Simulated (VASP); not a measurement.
## Zn2SnN2: relaxation of cell and atoms with PBE

Crystal: Zn2SnN2.

```
Zn Sn N
1.0
     4.55318    0.00000    0.00000
    -2.27659    3.94317    0.00000
     0.00000    0.00000    8.48321
Zn Sn N
4 2 4
Direct
  0.33333 0.66667 0.72290
  0.66667 0.33333 0.72290
  0.66667 0.33333 0.27710
  0.33333 0.66667 0.27710
  0.00000 0.00000 0.50000
  0.00000 0.00000 0.00000
  0.00000 0.00000 0.67810
  0.00000 0.00000 0.32190
  0.33333 0.66667 0.00000
  0.66667 0.33333 0.00000
```

The cell was built by a generator and needn't be a form met in nature.

* Program: VASP 6.6.1
* Task: relaxation of cell and atoms
* Functional: PBE
* Potentials or basis: VASP PAW PBE potentials, release 64 (Zn, Sn_d, N)
* Cutoff: 520 eV
* k mesh: 4 × 4 × 2
* Occupations: gaussian, width 0.15 eV
* Spin: no spin polarisation
* Further INCAR settings: PREC = Normal; LREAL = Auto; ALGO = Fast; EDIFF = 0.0001; IBRION = 2; EDIFFG = -0.08; NSW = 24; ISIF = 3

The relaxed volume is 14.64 Å³/atom, the relaxed cell is a = 4.222 Å, b = 4.222 Å, c = 9.484 Å, α = 90.00°, β = 90.00°, γ = 120.00° and the space group after relaxing (to 0.05 Å) is P6/mmm (No. 191). The energy gained by relaxing is 1177.7 meV/atom and the ionic steps are 22. The pressure after relaxing is 0.7 GPa and the largest force after relaxing is 0.076 eV/Å. The band gap on the k mesh is none (metal or under the smearing width).

Forces in eV/Å, atoms in the order of the input:
```
Zn   0.000  0.000 -0.044
Zn   0.000  0.000 -0.044
Zn   0.000  0.000  0.044
Zn   0.000  0.000  0.044
Sn   0.000  0.000  0.000
Sn   0.000  0.000  0.000
N    0.000  0.000 -0.076
N    0.000  0.000  0.076
N    0.000  0.000  0.000
N    0.000  0.000  0.000
```

Step by step:
```tsv
step	energy change (eV)	largest force (eV/Å)	pressure (GPa)	volume (Å³)
1	0.0000	27.8871	24.23	152.31
2	-3.3053	5.8046	-9.18	203.08
3	-5.4036	3.0096	-12.29	195.96
4	-6.2771	2.0374	-13.67	191.39
5	-8.8444	1.0047	-13.50	171.85
6	-9.2942	0.9700	-10.38	162.08
7	-9.2993	1.1685	-9.75	160.74
8	-10.3204	1.3391	-2.99	143.17
9	-10.4651	1.2188	2.11	135.29
10	-10.4633	1.2093	3.49	134.50
11	-10.7148	0.6525	3.28	133.99
12	-10.8362	0.6796	5.35	133.43
13	-11.1432	0.7945	0.61	140.49
14	-11.2183	0.8480	-4.23	148.46
15	-11.4067	0.7475	-4.04	149.48
16	-11.6019	0.5493	-4.00	150.95
17	-11.5198	0.2553	-1.67	153.62
18	-11.6610	0.3419	-3.41	151.84
19	-11.7548	0.1760	1.65	144.65
20	-11.7590	0.1920	0.70	145.85
21	-11.7590	0.1893	1.42	145.69
22	-11.7771	0.0755	0.69	146.43
```

Final structure:
```
CELL_PARAMETERS angstrom
4.22229 0.00000 0.00000
-2.11115 3.65661 0.00000
0.00000 0.00000 9.48440
ATOMIC_POSITIONS crystal
Zn 0.33333 0.66667 0.77910
Zn 0.66667 0.33333 0.77910
Zn 0.66667 0.33333 0.22090
Zn 0.33333 0.66667 0.22090
Sn 0.00000 0.00000 0.50000
Sn 0.00000 0.00000 0.00000
N 0.00000 0.00000 0.76228
N 0.00000 0.00000 0.23772
N 0.33333 0.66667 0.00000
N 0.66667 0.33333 0.00000
```

Levels at points of the mesh, in eV from the Fermi level:
```csv
k point,band 44,band 45,band 46,band 47,band 48,band 49,band 50,band 51,band 52,band 53
"(0.00, 0.00, 0.00)",-1.92,-1.92,-1.37,-1.09,-1.09,-0.44,1.53,2.89,2.89,3.08
"(0.50, 0.00, 0.00)",-2.13,-1.32,-0.75,-0.53,-0.41,0.72,0.89,1.88,2.37,2.98
"(0.00, 0.00, 0.50)",-2.01,-2.01,-1.37,-1.02,-1.02,-0.48,-0.04,2.79,2.79,3.07
"(0.50, 0.00, 0.50)",-2.43,-1.72,-0.49,-0.41,-0.39,0.70,0.89,1.88,2.28,2.43
```

It took 19 min on 1 thread of Intel(R) Xeon(R) Platinum 8259CL CPU @ 2.50GHz (Skylake/Cascade Lake), on a shared host, peak memory 0.23 GiB.

Caveat: the k mesh is coarse (spacing up to 0.40 Å⁻¹), so the values aren't converged; the relaxation stopped at a loose force limit of 0.08 eV/Å, so its end isn't a converged minimum.
